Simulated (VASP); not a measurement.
Write the native input for VASP 6.6.1 that does the following.

- Task: single point
- Functional: PBE
- Potentials or basis: VASP PAW PBE potentials, release 64 (Sn_d, Te)
- Cutoff: 520 eV
- k mesh: 4 × 4 × 4
- Occupations: gaussian, width 0.1 eV
- Spin: no spin polarisation
- Dipole correction: no
- Further INCAR settings: ALGO = Normal; EDIFF = 1e-06; NBANDS = 20

The structure of SnTe2 lies in POSCAR:

```
SnTe2
1.0
    3.0525595848     -3.4230385334      0.0000000000
    3.0525595848      3.4230385334      0.0000000000
    0.0000000000      0.0000000000      5.3255048277
Sn Te
1 2
Direct
    0.0000000000      0.0000000000      0.5000000000
    0.7419691678      0.2580308322      0.0000000000
    0.2580308322      0.7419691678      0.0000000000
```

The cell was built by a generator and needn't be a form met in nature.

The input as run:

INCAR

```
PREC = Accurate ; ENCUT = 520
EDIFF = 1E-6 ; ISMEAR = 0
SIGMA = 0.1 ; LREAL = False
LASPH = True ; NELM = 100
ALGO = Normal ; ISIF = 2
LWAVE = False ; LCHARG = True
GGA = PE ; LELF = True
LVHAR = True ; NBANDS = 20
```

KPOINTS

```
Automatic mesh
0
Gamma
  4 4 4
```

Potentials or basis: VASP PAW PBE potentials, release 64 (Sn_d, Te).

Command:

```console
$ cat potpaw_PBE.64/Sn_d/POTCAR potpaw_PBE.64/Te/POTCAR > POTCAR
$ mpirun -np 1 vasp_std > vasp.out
```

Results of the run:

| Item | Value |
| --- | --- |
| Pressure | 0.0 GPa |
| Largest force | 0.010 eV/Å |
| Band gap on the k mesh | none (metal or under the smearing width) |

Run time: 28 s on 1 thread of Intel(R) Xeon(R) Platinum 8259CL CPU @ 2.50GHz (Skylake/Cascade Lake), with other jobs on the host, peak memory 0.23 GiB.
